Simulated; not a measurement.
Theory: DFT PBE, scalar-relativistic, plane waves, PAW. Settings: cutoff 420 eV, Γ-centred meshes spaced at most about 0.3 Å⁻¹, and about 0.25 Å⁻¹ or finer for metals (2π included), Gaussian smearing. No spin polarisation.

Temperature and zero-point effects are left out.

**Question.** Which of these relaxed structures of Sr₂Al₂O is the lowest in energy?
A.

```xyz
10
Lattice="7.9038 0.0000 0.0000 0.0000 4.3400 0.0000 -2.4372 0.0000 7.9177" Properties=species:S:1:pos:R:3 pbc="T T T"
Sr   -0.8436    2.1700    6.3461
Sr    2.4130    0.0000    6.3607
Sr    6.3102    2.1700    1.5716
Sr    3.0536    0.0000    1.5570
Al    5.3760    0.0000    4.1511
Al    1.4403    2.1700    3.6764
Al    0.0906    0.0000    3.7666
Al    4.0263    2.1700    4.2413
O     5.3793    0.0000    0.7642
O     0.0873    0.0000    7.1535
```

B.

```xyz
5
Lattice="2.1154 1.2213 7.8140 -2.1154 1.2213 7.8140 0.0000 -2.4427 7.8140" Properties=species:S:1:pos:R:3 pbc="T T T"
Sr    0.0000    0.0000   14.2229
Sr    0.0000    0.0000    9.2191
Al    0.0000    0.0000    3.9590
Al    0.0000    0.0000   19.4830
O     0.0000    0.0000    0.0000
```

C.

```xyz
5
Lattice="4.3612 0.0000 0.0000 -2.1806 3.7769 0.0000 0.0000 0.0000 8.5165" Properties=species:S:1:pos:R:3 pbc="T T T"
Sr    2.1806    1.2590    2.1980
Sr    0.0000    2.5179    5.2895
Al    0.0000    0.0000    7.7051
Al    2.1806    1.2590    7.3945
O     0.0000    2.5179    2.9625
```

D.

```xyz
5
Lattice="3.7353 0.0000 0.0000 -1.8676 3.2349 0.0000 0.0000 0.0000 9.9157" Properties=species:S:1:pos:R:3 pbc="T T T"
Sr    1.8676    1.0783    8.4277
Sr    0.0000    2.1566    1.4880
Al    1.8676    1.0783    4.0735
Al    0.0000    2.1566    5.8422
O     0.0000    0.0000    0.0000
```

**Answer.** A. The next of these, B, lies 84 meV/atom higher. Forms: A P2/m; B R-3m; D P-3m1; C P3m1. Counting Al or Sr atoms around O (for each partner element, those within 1.25 times its shortest distance or 1.15 times the sum of covalent radii, where it is the nearest in units of that sum or under 1.3; a plus sign parts groups by distance over the sum of covalent radii): A has O 4; B has O 6; D has O 6; C has O 1+3. Origin: A, invented, then shaken at random and relaxed again; B, C and D, invented.

For metals, differences of a few meV/atom aren't resolved. A magnetic state wasn't ruled out in cells without spin, among them P2/m, R-3m, P-3m1, P3m1. Cells relaxed within their symmetry can be saddle points. Some structure types and database cells were kept out of the candidates from the start, so a known form may be missing.
